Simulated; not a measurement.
# K, hcp: geometry optimisation

These are results of DFT, LDA (PW92), plane waves (420 eV) with PAW, scalar-relativistic, not measurements. The PAW files were generated under PBE, with cores re-solved for the functional.

k-point mesh 8×8×4, Fermi-Dirac smearing 0.1 eV, no spin polarisation. Cell and atoms relax.

Starting structure:

```yaml
crystal:
  lattice:
    - [4.6549393048, 0.0, 0.0]
    - [-2.3274696524, 4.031295691, 0.0]
    - [0.0, 0.0, 7.6015158847]
  atoms:
    - { symbol: K, position: [0.3333333333, 0.6666666667, 0.25] }
    - { symbol: K, position: [0.6666666667, 0.3333333333, 0.75] }
hamiltonian:
  xc: lda
  pseudopotentials:
    kind: paw
    paw:
      K: "pseudopotentials/K.paw"
basis:
  ecutwfc: 420
  fft_grid_basis: typed
kpoints:
  mp_grid: { grid: [8, 8, 4], shift: [0, 0, 0] }
magnetization:
  spin_polarized: false
scf:
  occupations: { method: fermi_dirac, width: 0.1 }
relax:
  max_steps: 60
  f_tol: 0.01
  cell: {}
```

Question: What cell does the relaxation end in?

Answer: P6_3/mmc with a = 4.510 Å, c = 7.343 Å (c/a = 1.628); 64.67 Å³ per atom against 71.32 at the start (-9.3 %).

Question: How much energy does the relaxation gain?

Answer: 8.4 meV per atom.

Path of the relaxation (the plane waves are chosen anew near the end, which can shift the energy a little):

| step | E − E(final) (meV/atom) | V (Å³/atom) | P (GPa) | max force (eV/Å) |
| --- | --- | --- | --- | --- |
| 0 | 8.38 | 71.323 | -0.36 | 0.000 |
| 1 | 6.52 | 70.468 | -0.33 | 0.000 |
| 2 | 0.11 | 63.648 | 0.06 | 0.000 |
| 3 | -0.05 | 64.668 | -0.01 | 0.000 |
| 4 | 0.00 | 64.668 | -0.01 | 0.000 |

Timing: the run behind this (2 atoms in its input) took 5.5 s of wall time on 2 threads (processor not recorded). The program was a development build.
